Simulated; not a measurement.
This run works on a generated trial structure, not on a known crystal.

Input and command of a plane-wave DFT calculation:

```yaml
crystal:
  lattice:
    - [3.0563277698, 0.0, 0.0]
    - [0.0, 3.0563277698, 0.0]
    - [0.0, 0.0, 12.921193674]
  atoms:
    - { symbol: Hf, position: [0.0, 0.0, 0.0] }
    - { symbol: Ti, position: [0.5, 0.5, 0.1800280246] }
    - { symbol: Ti, position: [0.0, 0.0, 0.3361465592] }
    - { symbol: Ti, position: [0.5, 0.5, 0.5] }
    - { symbol: Ti, position: [0.0, 0.0, 0.6638534408] }
    - { symbol: Ti, position: [0.5, 0.5, 0.8199719754] }
    - { symbol: "N", position: [0.0, 0.0, 0.1716866683] }
    - { symbol: "N", position: [0.5, 0.5, 0.3384866013] }
    - { symbol: "N", position: [0.0, 0.0, 0.5] }
    - { symbol: "N", position: [0.5, 0.5, 0.6615133987] }
    - { symbol: "N", position: [0.0, 0.0, 0.8283133317] }
    - { symbol: "N", position: [0.5, 0.5, 0.0] }
basis:
  ecutwfc: 420
kpoints:
  mp_grid: { grid: [12, 12, 4] }
hamiltonian:
  xc: pbe
scf:
  occupations: { method: gaussian, width: 0.1 }
output:
  forces: true
  stress: true
  eigenvalues: true
  write_density: true
  write_potential: true
  elf: true
  volumetric_format: npy
relax:
  adjacent_minimum: "off"
  f_tol: 0.01
  max_steps: 80
  cell: { stress_tol: 0.05 }
```

```bash
dft run input.yaml --threads 1 --pin off --max-ram 2560MiB --backend cpu --events-out ev --progress --plain --runs-dir out
```

Processor: Intel(R) Xeon(R) Processor @ 2.50GHz (Skylake/Cascade Lake), 1 thread, on a host shared with other jobs.

**Question.** How long does it run, and how much memory does it take?

**Answer.** About 8.1 min, peak memory 0.83 GiB. It solves 70 bands at 84 k points (after reduction by symmetry) with about 2323 plane waves (on the last cell), in 34 SCF iterations over 5 ionic steps.
